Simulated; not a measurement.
# A plane-wave run on ScSeF

The input, for the program (plane waves, PAW):

```yaml
crystal:
  lattice:
    - [5.797927, 0.0, 0.0]
    - [0.0, 5.775485, 0.0]
    - [-0.992201, 0.0, 5.804626]
  atoms:
    - { symbol: Sc, position: [0.30785, 0.02654, 0.21255] }
    - { symbol: Sc, position: [0.69215, 0.52654, 0.28745] }
    - { symbol: Sc, position: [0.69215, 0.97346, 0.78745] }
    - { symbol: Sc, position: [0.30785, 0.47346, 0.71255] }
    - { symbol: F, position: [0.45597, 0.7531, 0.48786] }
    - { symbol: F, position: [0.54403, 0.2531, 0.01214] }
    - { symbol: F, position: [0.54403, 0.2469, 0.51214] }
    - { symbol: F, position: [0.45597, 0.7469, 0.98786] }
    - { symbol: Se, position: [0.05622, 0.32448, 0.34253] }
    - { symbol: Se, position: [0.94378, 0.82448, 0.15747] }
    - { symbol: Se, position: [0.94378, 0.67552, 0.65747] }
    - { symbol: Se, position: [0.05622, 0.17552, 0.84253] }
  symmetry: { tolerance: 0.0003 }
kpoints:
  mp_grid: { grid: [5, 5, 5], shift: [0, 0, 0] }
  band_path:
    path:
      - [0.0, 0.0, 0.0]
      - [0.0, 0.5, 0.0]
      - [0.0, 0.5, 0.5]
      - [0.0, 0.0, 0.5]
      - [0.0, 0.0, 0.0]
      - [-0.5, 0.0, 0.5]
      - [-0.5, 0.5, 0.5]
      - [0.0, 0.5, 0.0]
      - [-0.5, 0.5, 0.0]
      - [-0.5, 0.0, 0.0]
      - [0.0, 0.0, 0.0]
    npoints: 6
magnetization:
  spin_polarized: false
scf:
  occupations: { method: methfessel_paxton, width: 0.0942 }
  lower_state_search: "off"
  max_iter: 200
hamiltonian:
  pseudopotentials: { kind: paw }
  xc: r2scan
basis:
  ecutwfc: 500
  fft_grid_basis: typed
output:
  forces: true
  stress: true
  eigenvalues: true
  bader: true
  populations: true
  elf: true
  write_potential: true
  volumetric_format: npy
  dos:
    e_range: [-12, 8]
    de: 0.05
    projected: { site_lists: { F: [F], Sc: [Sc], Se: [Se] } }
checkpoint:
  read: saved_state
```

The saved state is an earlier solution for the same cell, perhaps on another mesh. 

Excerpt of what it printed:

```
SCF iter   1: F=—  Δρ=1.04e-3  dr2=1.52e-3  dr2_τ=6.11e-4
SCF iter   2: F=—  S|Δr|=    0.00e0  Δρ=8.10e-4  dr2=1.95e-3  dr2_τ=8.03e-5
SCF iter   3: F=—  S|Δr|=    0.00e0  Δρ=1.80e-4  dr2=7.87e-5  dr2_τ=6.94e-6
SCF iter   4: F=—  S|Δr|=    0.00e0  Δρ=3.80e-5  dr2=1.95e-6  dr2_τ=3.01e-7
SCF iter   5: F=—  S|Δr|=    0.00e0  Δρ=1.02e-5  dr2=1.42e-7  dr2_τ=1.18e-8
SCF iter   6: F=-33730.2385 eV  S|Δr|=    0.00e0  Δρ=4.35e-6  dr2=2.24e-8  dr2_τ=2.98e-9
Free energy (F): -33730.2385 eV
Harris-Foulkes:  -33730.2385 eV  (|F-HF|=1.46e-11)
Internal energy: -33730.2384 eV  (E = F + TS)
E sigma→0 (E₀):  -33730.2384 eV
Entropy (-TS):   -0.0001 eV (-0.009 meV/atom)
Fermi energy:    11.8294 eV
--- Per-component energies (eV) ---
  E_band       = -2158.0091
  E_kinetic    = 2388.1817
  E_local      = -14678.3051  (includes V_loc(G=0)·N_el)
  E_nonlocal   = -1770.7505
  E_hartree    = 6608.4138
  E_xc         = -1130.5529
  E_vxc        = -1481.6930  (∫ρ·V_xc dr)
  E_paw        = -12362.6327  (= ΣΔE_a)
  E_vpaw       = 74.5922  (= ΣTr[D̂ρ^β])
  E_aug_tail   = 0.0033  (compensation charges beyond the density's cutoff)
  E_vtau       = 93.1440  (kinetic-family band-sum trace: ∫τ·v_τ [+ j·A + Jᵃ·Aᵃ] dr)
  E_ewald      = -12776.4574
  E_core_change = -8.1386  (= ΣΔE_core)
  E_smearing   = -0.0001  (= −TS)
--- Forces (eV/Å), atoms counted from 1 ---
  atom   1  Sc     1.4939     0.3743     0.0912
  atom   2  Sc    -1.4939     0.3743    -0.0912
  atom   3  Sc    -1.4939    -0.3743    -0.0912
  atom   4  Sc     1.4939    -0.3743     0.0912
  atom   5  F     -0.1391     0.3701    -0.2184
  atom   6  F      0.1391     0.3701     0.2184
  atom   7  F      0.1391    -0.3701     0.2184
  atom   8  F     -0.1391    -0.3701    -0.2184
  atom   9  Se     1.7462    -0.6259    -0.0560
  atom  10  Se    -1.7462    -0.6259     0.0560
  atom  11  Se    -1.7462     0.6259     0.0560
  atom  12  Se     1.7462     0.6259    -0.0560
--- Stress (GPa, compression-positive) ---
       13.8664       0.0000       0.1294
        0.0000      14.4127       0.0000
        0.1294       0.0000      12.0418
  P = ⅓ Tr σ = 13.4403 GPa (134.403 kbar)
--- Löwdin populations: 12 sites ---
  site symbol       q [e]
     0     Sc     10.0484
     1     Sc     10.0484
     2     Sc     10.0484
     3     Sc     10.0484
     4      F      7.5531
     5      F      7.5531
     6      F      7.5531
     7      F      7.5531
     8     Se     16.3103
     9     Se     16.3103
    10     Se     16.3103
    11     Se     16.3103
  spilling = 0.0026 (of n_electrons = 136.0000)
--- Bader charges: 12 sites ---
  site symbol  charge [e]  shift [e]
     0     Sc      1.8008     0.0002
     1     Sc      1.8008     0.0002
     2     Sc      1.8008     0.0002
     3     Sc      1.8008     0.0002
     4      F     -0.8668     0.0002
     5      F     -0.8668     0.0002
     6      F     -0.8668     0.0002
     7      F     -0.8668     0.0002
     8     Se     -0.9341     0.0001
     9     Se     -0.9341     0.0001
    10     Se     -0.9340     0.0001
    11     Se     -0.9341     0.0001
```

Total energies depend on the potentials used, so only differences within one code and one set of settings carry meaning.

Origin: a known structure type with other elements, at an estimated volume, so it need not be a known compound. Caveats: atoms or cell far from equilibrium.

The run behind this (12 atoms in its input) took 4.8 min on one thread (processor not recorded). The program was a development build.
